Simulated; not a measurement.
`BC` + `CC(=O)O` → `BOC(C)=O` + CH₄ at 298.15 K and 1 bar (ligand exchange at a B–C bond).

Gas-phase electronic energies from the program, PBE0-D4/def2-TZVP geometries. CCSD(T)/CBS is the MP2 limit (def2-TZVPP, def2-QZVPP) plus CCSD(T) − MP2 in def2-TZVPP, frozen cores. This one scheme is used for every species. One conformer a species, not always the lowest.

| species | CCSD(T)/CBS energy (Eh) | H − E (kJ/mol) | S (J/(mol·K)) |
| --- | --- | --- | --- |
| `BC` | -65.83255 | 158.6 | 247.5 |
| `CC(=O)O` | -228.87529 | 177.3 | 287.6 |
| `BOC(C)=O` | -254.28820 | 210.0 | 318.3 |
| CH₄ | -40.46206 | 127.4 | 186.2 |

H − E and S are ideal-gas, rigid-rotor, harmonic terms from PBE0-D4/def2-TZVP, for one conformer and one mirror image of each species. 1 Eh = 2625.50 kJ/mol, R = 8.31446 J/(mol·K).

**Question.** By hand: ΔE, ΔH, ΔS and ΔG.

**Answer.** ΔE = (-254.28820) + (-40.46206) − (-65.83255) − (-228.87529) = -0.04242 Eh = -111.4 kJ/mol. Δ(H − E) = 210.0 + 127.4 − 158.6 − 177.3 = 1.5, so ΔH = -109.9 kJ/mol. ΔS = 318.3 + 186.2 − 247.5 − 287.6 = -30.6 J/(mol·K). ΔG = -109.9 − 298.15 × (-30.6)/1000 = -100.8 kJ/mol.

**Question.** By hand: the equilibrium constant, and the temperature at which ΔG would vanish if ΔH and ΔS stayed fixed.

**Answer.** log₁₀ K = −ΔG/(RT ln 10) = 17.7. ΔG = 0 at ΔH/ΔS = 3592 K, far beyond where these terms or the molecules hold.

ΔH outweighs TΔS. A doubt of 5 kJ/mol in ΔE shifts log₁₀ K by 0.9 here. Other conformers and mirror images would add mixing entropy, several J/(mol·K) or more a flexible species. These are equilibria of isolated gas molecules and say nothing of rates. Largest T1 diagnostic: 0.015 (customary marks: 0.02 for closed shells, 0.045 for open ones).

Wall times of runs on species here (5 to 10 atoms): PBE0-D4/def2-TZVPP single point (4 runs), 0.25 to 2 s each; CCSD(T)/def2-TZVPP single point (4 runs), 0.55 to 87 s each; MP2/def2-QZVPP single point (2 runs), 8.5 to 15 s each; PBE0-D4/def2-TZVP vibrational analysis (4 runs), 1.7 to 94 s each. They ran on 2 to 4 threads of Arm Neoverse V1 (where recorded). Some hosts were shared, and the program was a development build.
